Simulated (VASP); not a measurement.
# WS2 in VASP: single point with PBEsol+D4

Aim: the single point of WS2 with PBEsol+D4.

All numbers are computed with VASP 6.6.1; they aren't measurements. Logs are shortened: lines on timing, memory, paths and dates and some standing lists are left out, and cuts for length are marked.

### 1 The structure

The cell holds a slab with vacuum, 3 atoms: a = 3.131 Å, b = 3.131 Å, c = 25.015 Å, α = 90.00°, β = 90.00°, γ = 120.00°.

The cell was built by a generator and needn't be a form met in nature.

### 2 Single point, PBEsol+D4

Contents of INCAR:

```
SYSTEM = WS2
PREC = Accurate
ENCUT = 520
EDIFF = 1E-6
ISMEAR = 0
SIGMA = 0.04
LREAL = .FALSE.
LASPH = .TRUE.
NELM = 100
ALGO = Fast
ISIF = 2
LWAVE = .FALSE.
LCHARG = .FALSE.
LDIPOL = .TRUE.
IDIPOL = 3
DIPOL = 0.5 0.5 0.645
GGA = PS
IVDW = 13
NBANDS = 20
```

Contents of KPOINTS:

```
regular mesh
0
G
  12 12 1
  0 0 0
```

Contents of POSCAR:

```
WS2
1.0
    3.1305377717      0.0000000000      0.0000000000
   -1.5652688859      2.7111252378      0.0000000000
    0.0000000000      0.0000000000     25.0153358397
S W
2 1
Direct
    0.6666666667      0.3333333333      0.5808065268
    0.6666666667      0.3333333333      0.7077876740
    0.0000000000      1.0000000000      0.6451920983
```

Potentials or basis: VASP PAW PBE potentials, release 64 (S, W_sv).

Launch:

```
$ cat potpaw_PBE.64/S/POTCAR potpaw_PBE.64/W_sv/POTCAR > POTCAR
$ mpirun -np 1 vasp_std > vasp.out
```

OUTCAR:

```text
SYSTEM = WS2
   PREC = Accurate
   ENCUT = 520
   EDIFF = 1E-6
   ISMEAR = 0
   LREAL = .FALSE.
   LASPH = .TRUE.
   NELM = 100
   ISIF = 2
   GGA = PS
   IVDW = 13

 ion  position               nearest neighbor table
   1  0.667  0.333  0.581-   3 2.42   3 2.42   3 2.42
   2  0.667  0.333  0.708-   3 2.39   3 2.39   3 2.39
   3  0.000  0.000  0.645-   2 2.39   2 2.39   2 2.39   1 2.42   1 2.42   1 2.42

  LATTYP: Found a hexagonal cell.
 ALAT       =     3.1305377717
 C/A-ratio  =     7.9907471700

  Lattice vectors:

 A1 = (   3.1305377717,   0.0000000000,   0.0000000000)
 A2 = (  -1.5652688859,   2.7111252378,   0.0000000000)
 A3 = (   0.0000000000,   0.0000000000,  25.0153358397)

Analysis of symmetry for initial positions (statically):
=====================================================================
 Subroutine PRICEL returns:
 Original cell was already a primitive cell.

 Routine SETGRP: Setting up the symmetry group for a
 hexagonal supercell.

 Subroutine GETGRP returns: Found  6 space group operations
 (whereof  6 operations were pure point group operations)
 out of a pool of 24 trial point group operations.

The static configuration has the point symmetry C_3v.

Analysis of symmetry for dynamics (positions and initial velocities):
=====================================================================
 Subroutine PRICEL returns:
 Original cell was already a primitive cell.

 Routine SETGRP: Setting up the symmetry group for a
 hexagonal supercell.

 Subroutine GETGRP returns: Found  6 space group operations
 (whereof  6 operations were pure point group operations)
 out of a pool of 24 trial point group operations.

The dynamic configuration has the point symmetry C_3v.

 Subroutine INISYM returns: Found  6 space group operations
 (whereof  6 operations are pure point group operations),
 and found     1 'primitive' translations

----------------------------------------------------------------------------------------

                                     Primitive cell

  volume of cell :     212.3122

  direct lattice vectors                    reciprocal lattice vectors
     3.130537772  0.000000000  0.000000000     0.319433935  0.184425269  0.000000000
    -1.565268886  2.711125238  0.000000000     0.000000000  0.368850537  0.000000000
     0.000000000  0.000000000 25.015335840     0.000000000  0.000000000  0.039975478

  length of vectors
     3.130537772  3.130537772 25.015335840     0.368850537  0.368850537  0.039975478

  position of ions in fractional coordinates (direct lattice)
     0.666666667  0.333333333  0.580806527
     0.666666667  0.333333333  0.707787674
     0.000000000  0.000000000  0.645192098

  ion indices of the primitive-cell ions
   primitive index   ion index
                 1           1
                 2           2
                 3           3

----------------------------------------------------------------------------------------

 KPOINTS: regular mesh

Automatic generation of k-mesh.
 Grid dimensions read from file:
 generate k-points for:   12   12    1

 Generating k-lattice:

  Cartesian coordinates                     Fractional coordinates (reciprocal lattice)
     0.026619495  0.015368772  0.000000000     0.083333333 -0.000000000  0.000000000
     0.000000000  0.030737545  0.000000000     0.000000000  0.083333333  0.000000000
     0.000000000  0.000000000  0.039975478     0.000000000  0.000000000  1.000000000

  Length of vectors
     0.030737545  0.030737545  0.039975478

  Shift w.r.t. Gamma in fractional coordinates (k-lattice)
     0.000000000  0.000000000  0.000000000

 Subroutine IBZKPT returns following result:
 ===========================================

 Found     19 irreducible k-points:

 Following reciprocal coordinates:
            Coordinates               Weight
  0.000000  0.000000  0.000000      1.000000
  0.083333 -0.000000  0.000000      6.000000
  0.166667 -0.000000  0.000000      6.000000
  0.250000 -0.000000  0.000000      6.000000
  0.333333 -0.000000  0.000000      6.000000
  0.416667  0.000000  0.000000      6.000000
[... 11 lines left out ...]
  0.333333  0.250000  0.000000     12.000000
  0.333333  0.333333  0.000000      2.000000
   k-points           NKPTS =     19   k-points in BZ     NKDIM =     19   number of bands    NBANDS=     20
   number of dos      NEDOS =    301   number of ions     NIONS =      3
   total plane-waves  NPLWV = 110592
   dimension x,y,z NGX =    24 NGY =   24 NGZ =  192
   dimension x,y,z NGXF=    48 NGYF=   48 NGZF=  384
   ions per type =               2   1
   NGX,Y,Z   is equivalent  to a cutoff of  12.75, 12.75, 12.76 a.u.
   NGXF,Y,Z  is equivalent  to a cutoff of  25.49, 25.49, 25.52 a.u.
 SYSTEM =  WS2
   PREC   = accura    normal or accurate (medium, high low for compatibility)
   ISTART =      0    job   : 0-new  1-cont  2-samecut
   ICHARG =      2    charge: 1-file 2-atom 10-const
   ISPIN  =      1    spin polarized calculation?
   LNONCOLLINEAR =      F non collinear calculations
   LSORBIT =      F    spin-orbit coupling
   LASPH  =      T    aspherical Exc in radial PAW
   ENCUT  =  520.0 eV  38.22 Ry    6.18 a.u.   5.82  5.82 46.51*2*pi/ulx,y,z
   NELM   =    100;   NELMIN=  2; NELMDL= -5     # of ELM steps
   EDIFF  = 0.1E-05   stopping-criterion for ELM
   LREAL  =      F    real-space projection
   EDIFFG = 0.1E-04   stopping-criterion for IOM
   NSW    =      0    number of steps for IOM
   IBRION =     -1    ionic relax: 0-MD 1-quasi-New 2-CG
   NFREE  =      0    steps in history (QN), initial steepest desc. (CG)
   ISIF   =      2    stress and relaxation
   ISYM   =      2    0-nonsym 1-usesym 2-fastsym
   POTIM  = 0.5000    time-step for ionic-motion
   TEBEG  =    0.0;   TEEND  =   0.0 temperature during run
   PSTRESS=    0.0 pullay stress
   NELECT =      26.0000    total number of electrons
   NUPDOWN=      -1.0000    fix difference up-down
   EMIN   =  10.00;   EMAX   =-10.00  energy-range for DOS
   EFERMI =   0.00;   METHOD = LEGACY
   ISMEAR =     0;   SIGMA  =   0.04  broadening in eV -4-tet -1-fermi 0-gaus
   EFERMI_NEDOS =   21; number of points for ismear=-14 and -15
   IALGO  =     68    algorithm
   IMIX   =      4    mixing-type and parameters
     AMIX     =   0.40;   BMIX     =  1.00
     AMIX_MAG =   1.60;   BMIX_MAG =  1.00
  volume/ion in A,a.u.               =      70.77       477.58
  Fermi-wavevector in a.u.,A,eV,Ry     =   0.812970  1.536290  8.992357  0.660920
  Thomas-Fermi vector in A             =   1.922609
   LORBIT       =      0    0 simple, 1 ext, 2 COOP (PROOUT), +10 PAW based schemes
   GGA     = PS    functional components
   LHFCALC =     F    Hartree Fock is set to
   AEXX    =    0.0000 exact exchange contribution
   IVDW    =    13    specifies the selected vdW correction
   LEPSILON=     F    determine dielectric tensor
   LRPA    =     F    only Hartree local field effects (RPA)
 non-spin polarized calculation
 RMM-DIIS sequential band-by-band and
 Gauss-broadening in eV      SIGMA  =   0.04
  energy-cutoff  :      520.00
  volume of cell :      212.31
 maximum number of plane-waves:      5754
 NGX is ok and might be reduce to    24
   NGX = 11   NGY = 11   NGZ = 93

 dipolmoment           0.000000      0.000000     -0.002100 electrons x Angstroem

 number of electron      25.9999999 magnetization

 dipolmoment           0.000000      0.000000      0.001093 electrons x Angstroem

 Free energy of the ion-electron system (eV)
  ---------------------------------------------------
  ext. energy  EPLUGINS =         0.00000000
  ---------------------------------------------------
  free energy    TOTEN  =       -25.23303409 eV

  energy without entropy =      -25.23303409  energy(sigma->0) =      -25.23303409

 E-fermi :  -2.1242     XC(G=0):  -3.1562

 val. band max:       -2.5500896035   @ k =   0.3333   0.3333   0.0000
 cond. band min:      -0.6252112248   @ k =   0.1667   0.1667   0.0000
 fundamental gap:      1.9248783787
 Fermi energy:        -2.1241683587

 k-point     1 :       0.0000    0.0000    0.0000
  band No.  band energies     occupation
      1     -76.4666      2.00000
      2     -40.7496      2.00000
      3     -40.5329      2.00000
      4     -40.5329      2.00000
      5     -17.4391      2.00000
      6     -15.8132      2.00000
[... 12 lines left out ...]
     19       2.8245      0.00000
     20       3.1294      0.00000

 k-point     2 :       0.0833   -0.0000    0.0000
  band No.  band energies     occupation
      1     -76.4652      2.00000
      2     -40.7447      2.00000
      3     -40.5601      2.00000
      4     -40.5392      2.00000
      5     -17.3167      2.00000
      6     -15.7652      2.00000
[... 12 lines left out ...]
     19       2.9689      0.00000
     20       3.4872      0.00000

 k-point     3 :       0.1667   -0.0000    0.0000
  band No.  band energies     occupation
      1     -76.4613      2.00000
      2     -40.7313      2.00000
      3     -40.6339      2.00000
      4     -40.5563      2.00000
      5     -16.9673      2.00000
      6     -15.6285      2.00000
[... 12 lines left out ...]
     19       3.3858      0.00000
     20       3.9651      0.00000

 k-point     4 :       0.2500   -0.0000    0.0000
  band No.  band energies     occupation
      1     -76.4560      2.00000
      2     -40.7333      2.00000
      3     -40.7128      2.00000
      4     -40.5797      2.00000
      5     -16.4454      2.00000
      6     -15.4260      2.00000
[... 314 lines left out ...]
 k-point    18 :       0.3333    0.2500    0.0000
  band No.  band energies     occupation
      1     -76.4434      2.00000
      2     -40.8591      2.00000
      3     -40.7413      2.00000
      4     -40.6692      2.00000
      5     -14.9054      2.00000
      6     -14.7709      2.00000
[... 12 lines left out ...]
     19       5.2698      0.00000
     20       6.6209      0.00000

 k-point    19 :       0.3333    0.3333    0.0000
  band No.  band energies     occupation
      1     -76.4427      2.00000
      2     -40.8269      2.00000
      3     -40.7901      2.00000
      4     -40.6667      2.00000
      5     -14.8210      2.00000
      6     -14.7007      2.00000
[... 12 lines left out ...]
     19       4.6885      0.00000
     20       6.8030      0.00000

------------------------ aborting loop because EDIFF is reached ----------------------------------------

 vacuum level on the upper side and lower side of the slab       (xc-potential included)         0.004        -0.019

  DFT-D4 for vdW energy calculation

  Edisp (eV):   -0.52373

  FORCE on cell =-STRESS in cart. coord.  units (eV):
  Direction    XX          YY          ZZ          XY          YZ          ZX
  --------------------------------------------------------------------------------------
  -------------------------------------------------------------------------------------
  Total      -0.35366    -0.35366    -1.08932     0.00000     0.00000     0.00000
  in kB      -2.66880    -2.66880    -8.22038     0.00000     0.00000     0.00000
  external pressure =       -4.52 kB  Pullay stress =        0.00 kB

 VOLUME and BASIS-vectors are now :
 -----------------------------------------------------------------------------
  energy-cutoff  :      520.00
  volume of cell :      212.31
      direct lattice vectors                 reciprocal lattice vectors
     3.130537772  0.000000000  0.000000000     0.319433935  0.184425269  0.000000000
    -1.565268886  2.711125238  0.000000000     0.000000000  0.368850537  0.000000000
     0.000000000  0.000000000 25.015335840     0.000000000  0.000000000  0.039975478

 POSITION                                       TOTAL-FORCE (eV/Angst)
 -----------------------------------------------------------------------------------
      1.56527      0.90371     14.52907        -0.000000      0.000000      0.697682
      1.56527      0.90371     17.70555        -0.000000      0.000000      0.035387
      0.00000      0.00000     16.13970         0.000000     -0.000000     -0.733069
 -----------------------------------------------------------------------------------
    total drift:                               -0.000000     -0.000000      0.000097

  FREE ENERGIE OF THE ION-ELECTRON SYSTEM (eV)
  ---------------------------------------------------
  free  energy   TOTEN  =       -25.7567644455 eV

  energy  without entropy=      -25.7567644455  energy(sigma->0) =      -25.75676445

 vacuum level on the upper side and lower side of the slab         3.117         3.094
```

Run time: 59 s. Hardware: 1 thread of Intel Xeon 6975P-C (Granite Rapids), shared host; peak memory 0.35 GiB.

What came out:

```
Free energy                : -25.7568 eV
Largest force              : 0.733 eV/Å
Band gap on the k mesh     : 1.92 eV, indirect (least direct gap 2.06 eV)
Dispersion energy per atom : -0.175 eV
```

Forces on the atoms (eV/Å):
```
S    0.000  0.000  0.698
S    0.000  0.000  0.035
W    0.000  0.000 -0.733
```

Caveat: the PAW data sets were made with another functional, which shifts forces and pressure a little; spin-orbit coupling is left out, which moves the levels of the heavy elements.
